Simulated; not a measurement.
Migration: Cu started in the widest void in zincblende GaN, 65 atoms, charge +1

These are results of an electronic-structure code, DFT, PBEsol, PAW, plane waves, not measurements.

Command:

```sh
dft run in.yaml --threads 8 --pin off --max-ram 118750MiB --runs-dir r --events-out ev --progress --plain --backend cuda --devices 0, --max-vram 170GiB
```

The input less its lattice and atoms:

```yaml
crystal:
  symmetry: { detect: false }
kpoints:
  mp_grid: { grid: [1, 1, 1], shift: [0.25, 0.25, 0.25] }
hamiltonian:
  xc: pbesol
total_charge: 1
scf:
  occupations: { method: fermi_dirac, width: 0.01 }
neb:
  images: 5
  f_tol: 0.06
  max_iterations: 90
  relax_end_points: true
```

First end, relaxed:

```
Ga N Cu
1.0
     8.99624    0.00000    0.00000
     0.00000    8.99624    0.00000
     0.00000    0.00000    8.99624
Ga N Cu
32 32 1
Direct
  0.99994 0.99925 0.99958
  0.99731 0.99656 0.49912
  0.99723 0.49876 0.99683
  0.99955 0.50018 0.50055
  0.49953 0.99669 0.99704
  0.50108 0.99856 0.50064
  0.50103 0.50024 0.99901
  0.51702 0.51586 0.51634
  0.24896 0.24821 0.99861
  0.23624 0.23485 0.51228
  0.25060 0.75230 0.99675
  0.24935 0.74992 0.50063
  0.75287 0.24984 0.99701
  0.75076 0.24854 0.50068
  0.75029 0.74961 0.99993
  0.75408 0.75326 0.49924
  0.24896 0.99819 0.24855
  0.25059 0.99652 0.75259
  0.23582 0.51215 0.23509
  0.24936 0.50024 0.75026
  0.75287 0.99666 0.25018
  0.75032 0.99956 0.74996
  0.75074 0.50028 0.24892
  0.75406 0.49890 0.75361
  0.99912 0.24821 0.24856
  0.99726 0.24983 0.75259
  0.99715 0.75231 0.25018
  0.00034 0.74957 0.74988
  0.51233 0.23550 0.23609
  0.50113 0.24853 0.75034
  0.50111 0.74996 0.24888
  0.49965 0.75329 0.75367
  0.12473 0.12392 0.12429
  0.11786 0.11713 0.63184
  0.11767 0.63169 0.11728
  0.12483 0.62457 0.62495
  0.63195 0.11743 0.11777
  0.62541 0.12402 0.62495
  0.62541 0.62458 0.12437
  0.63474 0.63400 0.63434
  0.37467 0.37411 0.12248
  0.37582 0.37489 0.62637
  0.37517 0.87419 0.12414
  0.37517 0.87435 0.62533
  0.87499 0.37440 0.12420
  0.87517 0.37443 0.62527
  0.87508 0.87453 0.12386
  0.87564 0.87490 0.62607
  0.37475 0.12197 0.37446
  0.37517 0.12383 0.87454
  0.37575 0.62613 0.37523
  0.37517 0.62492 0.87471
  0.87499 0.12385 0.37476
  0.87511 0.12355 0.87483
  0.87517 0.62489 0.37478
  0.87560 0.62577 0.87520
  0.12310 0.37401 0.37426
  0.12457 0.37441 0.87453
  0.12454 0.87418 0.37477
  0.12422 0.87447 0.87473
  0.62678 0.37500 0.37541
  0.62573 0.37442 0.87472
  0.62576 0.87435 0.37476
  0.62642 0.87497 0.87531
  0.37770 0.37867 0.37839
```

The last end differs by the jump below and was relaxed too.

Atom 65 (Cu) jumps. The converged band:

| image | path length (Å) | energy (eV) | x of the mover (Å) | y (Å) | z (Å) |
| --- | --- | --- | --- | --- | --- |
| 0 | 0.00 | 0.000 | 3.398 | 3.407 | 3.404 |
| 1 | 0.18 | -0.004 | 3.467 | 3.468 | 3.314 |
| 2 | 0.58 | -0.112 | 3.660 | 3.656 | 3.106 |
| 3 | 0.98 | -0.419 | 3.878 | 3.874 | 2.882 |
| 4 | 1.39 | -0.879 | 4.098 | 4.093 | 2.655 |
| 5 | 1.79 | -1.273 | 4.305 | 4.300 | 2.438 |
| 6 | 2.19 | -1.439 | 4.492 | 4.487 | 2.239 |

Highest image (0):

```xyz
65
Lattice="8.9962 0.0000 0.0000 0.0000 8.9962 0.0000 0.0000 0.0000 8.9962" Properties=species:S:1:pos:R:3 pbc="T T T"
Ga    8.9957    8.9895    8.9925
Ga    8.9720    8.9653    4.4902
Ga    8.9713    4.4870    8.9677
Ga    8.9922    4.4997    4.5031
Ga    4.4939    8.9665    8.9696
Ga    4.5078    8.9833    4.5039
Ga    4.5074    4.5003    8.9873
Ga    4.6512    4.6408    4.6451
Ga    2.2397    2.2330    8.9837
Ga    2.1253    2.1128    4.6086
Ga    2.2545    6.7679    8.9670
Ga    2.2432    6.7465    4.5038
Ga    6.7730    2.2476    8.9693
Ga    6.7540    2.2359    4.5042
Ga    6.7498    6.7437    8.9956
Ga    6.7839    6.7765    4.4913
Ga    2.2397    8.9800    2.2360
Ga    2.2544    8.9649    6.7705
Ga    2.1215    4.6074    2.1149
Ga    2.2433    4.5003    6.7495
Ga    6.7730    8.9662    2.2507
Ga    6.7501    8.9923    6.7468
Ga    6.7538    4.5006    2.2393
Ga    6.7837    4.4882    6.7797
Ga    8.9883    2.2330    2.2361
Ga    8.9716    2.2475    6.7705
Ga    8.9706    6.7680    2.2507
Ga    0.0031    6.7433    6.7461
Ga    4.6090    2.1186    2.1239
Ga    4.5083    2.2358    6.7502
Ga    4.5081    6.7468    2.2390
Ga    4.4950    6.7768    6.7802
N     1.1221    1.1148    1.1181
N     1.0603    1.0537    5.6842
N     1.0586    5.6828    1.0551
N     1.1230    5.6188    5.6222
N     5.6852    1.0564    1.0595
N     5.6263    1.1157    5.6222
N     5.6263    5.6189    1.1189
N     5.7103    5.7036    5.7067
N     3.3706    3.3656    1.1019
N     3.3810    3.3726    5.6350
N     3.3751    7.8644    1.1168
N     3.3751    7.8659    5.6256
N     7.8716    3.3682    1.1173
N     7.8732    3.3685    5.6251
N     7.8724    7.8675    1.1143
N     7.8775    7.8708    5.6323
N     3.3713    1.0973    3.3687
N     3.3751    1.1140    7.8676
N     3.3803    5.6328    3.3757
N     3.3751    5.6219    7.8691
N     7.8716    1.1142    3.3714
N     7.8727    1.1115    7.8702
N     7.8732    5.6217    3.3716
N     7.8771    5.6296    7.8735
N     1.1074    3.3647    3.3669
N     1.1207    3.3683    7.8675
N     1.1204    7.8643    3.3715
N     1.1175    7.8669    7.8693
N     5.6387    3.3736    3.3773
N     5.6292    3.3684    7.8692
N     5.6295    7.8659    3.3714
N     5.6354    7.8714    7.8745
Cu    3.3979    3.4066    3.4041
```

Question: What are the barriers forward and back?

Answer: 0.000 eV forward and 1.439 eV back, at the single k point (¼, ¼, ¼) without its symmetry partners and without charge corrections. The two differ because the ends are different sites or relaxed into different distortions; from the lower end the barrier is the larger one. The one k point singles out an axis, so the ends can be distorted along it and jumps that symmetry makes equal can differ. The highest point is an end, so no saddle was found: the number is the difference between two sites.

Time: 23 s of wall time on one NVIDIA GB200 with 8 processor threads, on a host shared with other runs; peak host memory 2.5 GiB.
